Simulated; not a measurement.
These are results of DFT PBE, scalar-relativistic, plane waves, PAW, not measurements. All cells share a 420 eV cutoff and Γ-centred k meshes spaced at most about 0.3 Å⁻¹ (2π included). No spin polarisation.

These are static total energies at zero pressure.

**Question.** Order these relaxed structures of Mg₂ZnO₃ by energy, lowest first, with the energy over the lowest of them.
A.

```xyz
6
Lattice="5.0927 -1.4800 0.0000 5.0927 1.4800 0.0000 -2.0828 0.0000 4.8954" Properties=species:S:1:pos:R:3 pbc="T T T"
Mg    5.2181    0.0000    1.5702
Mg    2.4758    0.0000    2.5078
Zn    0.0228    0.0000    4.0725
O     9.0019    0.0000    2.3131
O     6.3248    0.0000    3.3713
O     1.2646    0.0000    0.8513
```

B.

```xyz
6
Lattice="-1.6372 1.6372 6.8577 1.6372 -1.6372 6.8577 1.6372 1.6372 -6.8577" Properties=species:S:1:pos:R:3 pbc="T T T"
Mg    0.0000    0.0000    9.1386
Mg    0.0000    0.0000    4.5768
Zn    0.0000    0.0000    0.0000
O     0.0000    1.6372    1.1592
O     1.6372    0.0000    3.4288
O     0.0000    1.6372    5.6984
```

**Answer.** B (0 meV/atom), A (103 meV/atom). Forms: B I-4m2; A Cm. Counting O atoms around Mg and Zn (those within 1.25 times the shortest such distance or 1.15 times the sum of covalent radii): B has Mg 4, Zn 4; A has Mg 5, Zn 4. Both come from invented guesses. The lowest form computed isn't among them: it has Mg and Zn ordered on wurtzite sites, space group Cmc2_1 (No. 36), 12.2 Å³/atom and lies 22 meV/atom below the best shown.

Cells relaxed within their symmetry can be saddle points. Some structure types and database cells were kept out of the candidates from the start, so a known form may be missing.
